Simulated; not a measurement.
# What DFT gives for KTaS$_{2}$

```xyz
8
Lattice="1.6462 2.9242 -0.0260 -1.8182 3.0235 -0.0119 -0.0681 -0.1061 16.6216" Properties=species:S:1:pos:R:3 pbc="T T T"
S    -0.1657    1.8573    2.5078
S    -0.0974    4.2366   10.7571
S    -0.0755    2.0364    5.7438
S    -0.0583    3.6660   13.7903
K     1.5032    2.9837    0.2430
K     1.3800    3.1112    8.4829
Ta   -0.2492    5.4949    4.2371
Ta   -1.6321    2.8502   12.2498
```

Level: r2SCAN, no spin polarisation; 500 eV; 6×6×1 (shifted by 0.5, 0, 0.5 steps) mesh; fermi-dirac occupations (width 0.0483 eV); the program, fixed geometry.

**Question.** What is the formation energy?

**Answer.** -0.90 eV an atom against the elements' usual phases (free molecules for gases, crystals otherwise, with no correction for O₂ or N₂), so it is bound against them; other compounds may still compete. Relaxing would lower it.

**Question.** What is the band gap?

**Answer.** The gap on the k mesh is 0.40 eV; the mesh may miss the band edges, so the true gap of this level can be smaller.

**Question.** Which element gives electrons and which takes them?

**Answer.** Bader charges in e: K +0.76, Ta +1.61 to +1.65, S -1.23 to -1.16. In the mean Ta gives up most and S takes most.

**Question.** What does the stress say?

**Answer.** The pressure is 3.4 GPa (compression positive), so with the atoms held at these fractions the cell would first expand; the forces are large, so a full relaxation may end otherwise. The principal stresses -5.2, 3.0, 12.5 GPa differ, so its shape would change too.

**Question.** What is the character of the valence top and the conduction bottom?

**Answer.** Within 0.7 eV of the edges, the states project mainly on Ta d (70 %) and S p (18 %) below the gap and on Ta d (48 %), K s (17 %) and S p (17 %) above it.

Origin: a cell with some sites substituted, so it need not be a known compound. Caveats: an odd or shifted mesh can miss the band edges, so this level's true gap may be smaller; atoms or cell far from equilibrium.

Timing: the run behind this (8 atoms in its input) took 57 s on 2 threads (processor not recorded). The program was a development build.
